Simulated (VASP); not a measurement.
Set up this calculation in VASP 6.6.1, as the native input.

```yaml
Task: single point
Functional: PBE
Potentials_or_basis: VASP PAW PBE potentials, release 64 (Al, P)
Cutoff: 520 eV
k_mesh: 4 × 4 × 1
Occupations: gaussian, width 0.1 eV
Spin: no spin polarisation
Dipole_correction: no
Further_INCAR_settings: ALGO = Normal; EDIFF = 1e-06; NBANDS = 26
```

The structure of AlP lies in POSCAR:

```
AlP
1.0
    3.8435940000      0.0000000000      0.0000000000
    1.9207430000      3.3286180000      0.0000000000
    0.0000000000      0.0000000000     23.1306830000
Al P
4 4
Direct
    0.2004134595      0.0398856222      0.0471271860
    0.5410508893      0.4287674344      0.1859118903
    0.7261766399      0.8212008708      0.3277588042
    0.0572137059      0.1713101353      0.4637157926
    0.4222935703      0.4567216785      0.0782730886
    0.7983547154      0.8033201767      0.2193563415
    0.0659073580      0.1482618312      0.3568637381
    0.4400205024      0.4569824474      0.5021822313
```

The cell was built by a generator and needn't be a form met in nature.

One way to write it, as run:

INCAR

```
PREC = Accurate ; ENCUT = 520
EDIFF = 1E-6 ; ISMEAR = 0
SIGMA = 0.1 ; LREAL = False
LASPH = True ; NELM = 100
ALGO = Normal ; ISIF = 2
LWAVE = False ; LCHARG = False
GGA = PE ; NBANDS = 26
```

KPOINTS

```
Automatic mesh
0
Gamma
  4 4 1
```

Potentials or basis: VASP PAW PBE potentials, release 64 (Al, P).

Run with:

```bash
$ cat potpaw_PBE.64/Al/POTCAR potpaw_PBE.64/P/POTCAR > POTCAR
$ mpirun -np 1 vasp_std > vasp.out
```

Results of the run:

The largest force is 3.639 eV/Å. The band gap on the k mesh is none (metal or under the smearing width).

Caveat: the k mesh is coarse (spacing up to 0.47 Å⁻¹), so the values aren't converged.

Run time: 4 min on 1 thread of Intel(R) Xeon(R) Platinum 8375C CPU @ 2.90GHz (Ice Lake), on a shared host, peak memory 0.4 GiB.
